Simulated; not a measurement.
# NiGe3, before and after

Recipe of this trial structure of NiGe3: species swapped into a database cell of Zn3Ag (P-6m2, No. 187), with Ge on the Zn sites and Ni on the Ag sites. Its size is a rough estimate.

start.xyz

```xyz
4
Lattice="2.8980 0.0000 0.0000 -1.4490 2.5097 0.0000 0.0000 0.0000 8.7117" Properties=species:S:1:pos:R:3 pbc="T T T"
Ni    1.4490    0.8366    0.0000
Ge    1.4490    0.8366    4.3558
Ge    0.0000    1.6732    2.2371
Ge    0.0000    1.6732    6.4746
```

These are results of DFT PBE, scalar-relativistic, plane waves, PAW, not measurements. Cutoff 420 eV, Gaussian smearing, Γ-centred meshes. Cell and atoms relax first on a coarse mesh, the cell is then made exact in the group found at 0.06 to 0.08 Å, and last on a converged mesh; the steps can't lower the symmetry of their start. Collinear spin, starting moments Ni 2.0 μB; the moments died out early, so the last step has no spin.

end.xyz

```xyz
4
Lattice="3.1935 0.0000 0.0000 -1.5967 2.7656 0.0000 0.0000 0.0000 7.6601" Properties=species:S:1:pos:R:3 pbc="T T T"
Ni    1.5967    0.9219    0.0000
Ge    1.5967    0.9219    3.8301
Ge    0.0000    1.8438    1.6155
Ge    0.0000    1.8438    6.0446
```

The symmetry stays P-6m2 (No. 187). The volume per atom grows by 6.8 %, from 15.8 to 16.9 Å³. The shortest distance goes from 2.70 Å (Ge–Ge) to 2.45 Å (Ni–Ge). The ratio c/a of the conventional cell changes by a factor of 0.80.

For NiGe3, the volume per atom is 16.91 Å³ and the density is 6.79 g/cm³. The formation energy is +0.14 eV/atom and the gap on the 12×12×6 mesh of the 4-atom cell is 0 eV (a metal).

Formation energies are uncorrected and refer to the elements' standard structures at the same level. It can't be a ground state, since the elements alone are lower.

The last run used Gaussian smearing of 0.10 eV. Trial moments died out on the coarse mesh, so the last step has no spin; another magnetic start might hold. A structure relaxed within its symmetry needn't be a true minimum. Another cell of the same search, in P4/mmm, lies 131 meV/atom lower, so this cell isn't the stable form at this level.

Time and hardware: 4 of the runs behind this (PBE cell relaxation; inputs of 4 atoms) took 41 s to 2.6 min of wall time each, on one thread of Intel Xeon Platinum 8259CL (Skylake/Cascade Lake). Launch command: `dft run input.yaml --threads 1 --pin off --max-ram 2560MiB --backend cpu --events-out ev --progress --plain --runs-dir out`. The hosts were shared, so the times are rough. The program was a development build.
